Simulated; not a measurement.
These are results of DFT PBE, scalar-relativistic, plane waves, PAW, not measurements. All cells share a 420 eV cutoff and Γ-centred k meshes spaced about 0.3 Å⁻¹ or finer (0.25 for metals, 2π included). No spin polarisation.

Temperature and zero-point effects are left out.

Two forms of MgBF2 were relaxed alike.

1.

```
CELL_PARAMETERS angstrom
3.09073 0.00000 0.00000
0.00000 7.07502 0.00000
0.00000 0.00000 3.95176
ATOMIC_POSITIONS crystal
Mg 0.00000 0.68745 0.13184
Mg 0.50000 0.31255 0.63184
B 0.00000 0.01317 0.29645
B 0.50000 0.98683 0.79644
F 0.00000 0.45199 0.81471
F 0.50000 0.54800 0.31471
F 0.00000 0.22269 0.30650
F 0.50000 0.77731 0.80650
```

2.

```
CELL_PARAMETERS angstrom
2.66409 -1.53861 0.00000
2.66409 1.53861 0.00000
-0.11909 0.00000 6.93939
ATOMIC_POSITIONS crystal
Mg 0.95530 0.95530 0.24572
B 0.62739 0.62739 0.49378
F 0.63164 0.63164 0.68260
F 0.28567 0.28567 0.11115
```

**Question.** Which form is favoured at zero pressure, and by what margin per atom?

**Answer.** Cell 2 is lower, by 73 meV/atom. Cell 1 has space group Pmn2_1 (No. 31), 10.8 Å³/atom and no gap on its mesh; cell 2 has space group Cm (No. 8), 14.2 Å³/atom and no gap. Counting F atoms around B and Mg (those within 1.25 times the shortest such distance or 1.15 times the sum of covalent radii), cell 1 has Mg 5, B 1 and cell 2 has Mg 3, B 1. In cell 1, Mg is surrounded by 5 F at 1.97–2.11 Å and 1 B at 2.39 Å; B is surrounded by 1 F at 1.48 Å and 1 Mg at 2.39 Å; F on its first site has 3 Mg at 1.97–2.08 Å; 1 more site not described. In cell 2, around Mg lie 3 F at 2.01 Å and 3 B at 2.47 Å; around B lie 1 F at 1.31 Å and 3 Mg at 2.47 Å; around F on its first site lies 1 B at 1.31 Å; 1 more site not described. Both come from trial cells of a structure search, whose lowest cell (P-1, 11.0 Å³/atom) lies 0.41 eV/atom below the lower of the two.

Weakly bound directions are ill-defined at this level, which has no dispersion term (Cm), and this can change margins and order among such cells. In Cm an odd number of electrons in the primitive cell allows no gap without spin; a larger cell or a magnetic state could open one. Trial moments fell under 0.15 μB along the way in Pmn2_1 and Cm; another start might hold them. With atoms moved at random, cell 1 (by 0.49 eV/atom) fell into a lower structure. Cell 2 had no clear such test and can be a saddle point. Some types were kept out of the candidates beforehand, so the set may lack a known form.

Wall-clock times with 4 to 8 atoms in the input, where recorded: PBE single point (4 runs), 18 to 46 s each; PBE cell relaxation (3 runs), 2.5 to 6.2 min each. They ran on one thread of Arm Neoverse V1. Launch command: `dft run input.yaml --threads 1 --pin off --max-ram 2560MiB --backend cpu --events-out ev --progress --plain --runs-dir out`. This isn't a like-for-like benchmark. The hosts were shared, and the program was a development build.
